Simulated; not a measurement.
## Ordered cells of (In,La)N on the wurtzite lattice

Small ordered supercells, each relaxed with r2SCAN; x is the share of La. They stand for particular orderings, not for the random alloy. Computed values alone, no measurements; non-magnetic cells, some hypothetical.

LaIn₃N₄ (P3m1, 8 atoms):
Space group P3m1 (No. 156). a = 3.653 Å, b = 3.653 Å, c = 11.799 Å, α = 90.00°, β = 90.00°, γ = 120.00°

| atom | site | symmetry | x | y | z |
| --- | --- | --- | --- | --- | --- |
| In | 1b | 3m. | 0.3333 | 0.6667 | 0.0136 |
| In | 1b | 3m. | 0.3333 | 0.6667 | 0.4850 |
| In | 1c | 3m. | 0.6667 | 0.3333 | 0.2490 |
| La | 1c | 3m. | 0.6667 | 0.3333 | 0.7457 |
| N | 1b | 3m. | 0.3333 | 0.6667 | 0.1979 |
| N | 1b | 3m. | 0.3333 | 0.6667 | 0.6678 |
| N | 1c | 3m. | 0.6667 | 0.3333 | 0.4338 |
| N | 1c | 3m. | 0.6667 | 0.3333 | 0.9571 |

LaIn₃N₄ (Pm, 8 atoms):
Space group Pm (No. 6). a = 5.814 Å, b = 3.667 Å, c = 6.401 Å, α = 90.00°, β = 90.65°, γ = 90.00°

| atom | site | symmetry | x | y | z |
| --- | --- | --- | --- | --- | --- |
| In | 1a | m | 0.0037 | 0.0000 | 0.3246 |
| In | 1b | m | 0.9999 | 0.5000 | 0.8422 |
| In | 1b | m | 0.5104 | 0.5000 | 0.1660 |
| La | 1a | m | 0.5082 | 0.0000 | 0.6658 |
| N | 1a | m | 0.6317 | 0.0000 | 0.3111 |
| N | 1b | m | 0.6320 | 0.5000 | 0.8560 |
| N | 1b | m | 0.1315 | 0.5000 | 0.1691 |
| N | 1a | m | 0.0826 | 0.0000 | 0.6652 |

LaIn₃N₄ (Cm, 8 atoms):
Space group Cm (No. 8). a = 13.313 Å, b = 3.673 Å, c = 6.359 Å, α = 90.00°, β = 118.31°, γ = 90.00°

| atom | site | symmetry | x | y | z |
| --- | --- | --- | --- | --- | --- |
| In | 2a | m | 0.5065 | 0.5000 | 0.6784 |
| In | 2a | m | 0.7465 | 0.0000 | 0.0846 |
| N | 2a | m | 0.6917 | 0.5000 | 0.8781 |
| N | 2a | m | 0.9390 | 0.0000 | 0.2777 |
| In | 2a | m | 0.9930 | 0.5000 | 0.1565 |
| La | 2a | m | 0.7467 | 0.5000 | 0.5722 |
| N | 2a | m | 0.6758 | 0.0000 | 0.3238 |
| N | 2a | m | 0.9507 | 0.5000 | 0.7788 |

La₃InN₄ (P3m1, 8 atoms):
Space group P3m1 (No. 156). a = 3.997 Å, b = 3.997 Å, c = 11.816 Å, α = 90.00°, β = 90.00°, γ = 120.00°
```tsv
atom	site	symmetry	x	y	z
In	1b	3m.	0.3333	0.6667	0.9997
La	1b	3m.	0.3333	0.6667	0.4889
La	1c	3m.	0.6667	0.3333	0.2231
La	1c	3m.	0.6667	0.3333	0.7570
N	1b	3m.	0.3333	0.6667	0.1810
N	1b	3m.	0.3333	0.6667	0.6986
N	1c	3m.	0.6667	0.3333	0.4349
N	1c	3m.	0.6667	0.3333	0.9667
```

La₃InN₄ (Pm, 8 atoms):
Space group Pm (No. 6). a = 5.817 Å, b = 3.961 Å, c = 7.008 Å, α = 90.00°, β = 90.07°, γ = 90.00°
```csv
atom,site,symmetry,x,y,z
In,1a,m,0.0130,0.0000,0.3402
La,1b,m,0.0159,0.5000,0.8360
La,1b,m,0.5274,0.5000,0.1732
La,1a,m,0.5194,0.0000,0.6516
N,1a,m,0.6402,0.0000,0.3305
N,1b,m,0.5979,0.5000,0.8320
N,1b,m,0.0965,0.5000,0.1861
N,1a,m,0.0897,0.0000,0.6504
```

d is direct, i indirect.
```json
{"cell": "LaIn3N4 (P3m1, 8 atoms)", "x": "0.250", "volume (Å³/atom)": "17.04", "gap, PBE (eV)": "0.44 i (A → Γ)", "gap, r2SCAN (eV)": "0.68 i (A → Γ)", "gap, HSE06 (eV)": "1.21 i (A → Γ)"}
{"cell": "LaIn3N4 (Pm, 8 atoms)", "x": "0.250", "volume (Å³/atom)": "17.06", "gap, PBE (eV)": "none (overlap 0.04)", "gap, r2SCAN (eV)": "0.19 i (E → Γ)", "gap, HSE06 (eV)": "–"}
{"cell": "LaIn3N4 (Cm, 8 atoms)", "x": "0.250", "volume (Å³/atom)": "17.11", "gap, PBE (eV)": "none (overlap 0.02)", "gap, r2SCAN (eV)": "0.23 i (L₂ → Γ)", "gap, HSE06 (eV)": "0.84 i (A → Γ)"}
{"cell": "La3InN4 (P3m1, 8 atoms)", "x": "0.750", "volume (Å³/atom)": "20.44", "gap, PBE (eV)": "none (overlap 0.32)", "gap, r2SCAN (eV)": "none (overlap 0.20)", "gap, HSE06 (eV)": "0.36 i (H → Γ)"}
{"cell": "La3InN4 (Pm, 8 atoms)", "x": "0.750", "volume (Å³/atom)": "20.18", "gap, PBE (eV)": "0.66 i (D → Γ)", "gap, r2SCAN (eV)": "0.92 i (D → Γ)", "gap, HSE06 (eV)": "1.60 i (D → Γ)"}
```

Q: Which of the orderings at x = 0.250 has the lowest r2SCAN energy?

A: LaIn₃N₄ (Pm, 8 atoms); above it LaIn₃N₄ (P3m1, 8 atoms) by 18, LaIn₃N₄ (Cm, 8 atoms) by 21 meV an atom.

Q: Which of the orderings at x = 0.750 has the lowest r2SCAN energy?

A: La₃InN₄ (Pm, 8 atoms); above it La₃InN₄ (P3m1, 8 atoms) by 15 meV an atom.

Spin-orbit coupling is left out, which matters wherever the heavy atoms make up the band edges.

Overlapping bands make a metal at that level, for which these meshes are coarse; small forces, stresses and energy differences are uncertain. A small overlap in a semilocal functional can be an artefact that a hybrid or GW lifts.

The meshes of the hybrids are coarse, so their gaps aren't converged to the digits shown.

Wall time of the runs with 8 atoms in the input: PBE band structure (5 runs), 15 to 24 s each on 2 to 4 threads; r2SCAN single point (5 runs), 19 to 32 s each on 2 to 4 threads; PBE relaxation (5 runs), 38 to 89 s each on 2 to 4 threads; r2SCAN relaxation (5 runs), 38 to 95 s each on 2 to 4 threads; HSE06 single point (4 runs), 71 s to 2.8 min each on 2 to 4 threads, plus one NVIDIA H100 GPU for 2 of the runs. They ran on 2 to 4 threads of various AMD EPYC, Arm Neoverse and Intel Xeon processors, plus one NVIDIA H100 GPU for 2 of the runs. Launch command of the longest: `dft run input.yaml --threads 4 --pin off --max-ram 6451MiB --backend cpu --events-out ev --progress --plain --runs-dir out`. The times give a sense of scale, and aren't a controlled comparison. The hosts were shared, and the program was a development build.
